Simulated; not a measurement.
Structures of Tl2B: which is lowest?

Plane-wave DFT with scalar-relativistic PAW potentials, cutoff 420 eV, Γ-centred meshes chosen by cell and gap, Gaussian smearing with energies taken to zero width. Every cell was relaxed (cell and atoms) in a run of its own, within the symmetry of its start. Functional: PBE.

Relaxed structures (starts from databases or built by putting these elements on another compound's sites):
A. R3m, 3 atoms in the computed cell, a = 3.633 Å, c = 18.294 Å; sites (symmetry × multiplicity) Tl 3m × 3 + 3m × 3, B 3m × 3; start: built
B. P4/mmm, 3 atoms in the computed cell, a = 4.599 Å, c = 3.372 Å; sites (symmetry × multiplicity) Tl mmm. × 2, B 4/mmm × 1; start: built
C. I4/mcm, 6 atoms in the computed cell, a = 6.574 Å, c = 6.236 Å; sites (symmetry × multiplicity) Tl m.2m × 8, B 422 × 4; start: built

Problem. Rank them by energy. Could pressure change the order?

Solution.
```tsv
structure	group	E − E(lowest) (meV/atom)	V (Å³/atom)	gap on mesh (eV)
A	R3m	0.0	23.24	0.00
C	I4/mcm	19.8	22.46	0.00
B	P4/mmm	65	23.78	0.00
```

A is lowest, 20 meV/atom under C. C is denser by 0.78 Å³/atom, so pressure favours it: ΔE/ΔV, with ΔE in eV and 1 eV/Å³ = 160.2 GPa, gives about 4.1 GPa for equal enthalpy if both cells were rigid, a rough figure since the two compress differently. Other structures may lie lower than all of these, and vibrations aren't counted.

Spin-orbit coupling is left out, which matters for the bands of heavy elements. For Tl, Pb and Bi spin-orbit coupling shifts energies too.

Run times: 3 timed runs behind this (PBE cell relaxation; inputs of 3 to 6 atoms) took 21 s to 10 min of wall time each, on one thread of various Arm Neoverse and Intel Xeon processors. Launch command: `dft run input.yaml --threads 1 --pin off --max-ram 2560MiB --backend cpu --events-out ev --progress --plain --runs-dir out`. The hosts were shared with other jobs. The program was a development build.
